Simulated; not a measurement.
Formation energy of ZnPt

```
Zn Pt
1.0
     2.87711    0.00000    0.00000
     0.00000    2.87711    0.00000
     0.00000    0.00000    3.52597
Zn Pt
1 1
Direct
  0.50000 0.50000 0.50000
  0.00000 0.00000 0.00000
```

The cell comes from a relaxation on PAW files under the same functional, begun from a database entry that needn't be the ground state.

All numbers are PBE results (scalar-relativistic) from the program, with a Γ-centred 14×14×12 k mesh, Fermi–Dirac smearing of 0.05 eV, no spin polarisation. Methods: LAPW: all electrons, basis error target 0.5 meV/atom; PAW: frozen-core files, cutoff 420 eV; crystal datasets: all electrons, by PAW datasets that the program makes for each cell.

The elements are taken as Pt fcc, Zn hcp, each relaxed on PAW files under the same functional and computed by the same method as the compound; zero-point and thermal terms are left out.

Spin–orbit coupling is left out, which matters for the heavy atoms.

(1) Give the formation energy by each method, with the residual pressure at this cell and the LAPW gap.

(2) Give the LAPW value for one formula unit in kJ/mol.

(3) How does the cell move when LAPW relaxes it further?

Results:

(1) 

```csv
method,ΔE(formation) (eV/atom),P at this cell (GPa),gap (eV)
LAPW,-0.559,0.02,0.00
PAW,-0.560,0.01,–
crystal datasets,-0.559,0.02,–
```

(2) -0.559 eV/atom × 2 atoms × 96.485 kJ/(mol·eV) = -107.9 kJ/mol, at zero temperature and without zero-point motion.

(3) The volume goes from 14.594 to 14.596 Å³/atom (+0.02 %).

Run times: 4 timed runs behind this (inputs of 2 atoms) needed 5 to 88 s of wall time each, on one thread of Intel Xeon 6975P-C (Granite Rapids). Launch command: `dft run input.yaml --threads 1 --pin off --max-ram 2048MiB --backend cpu --events-out ev --progress --plain --runs-dir out`. The hosts were shared, so the times are rough. The program was a development build.
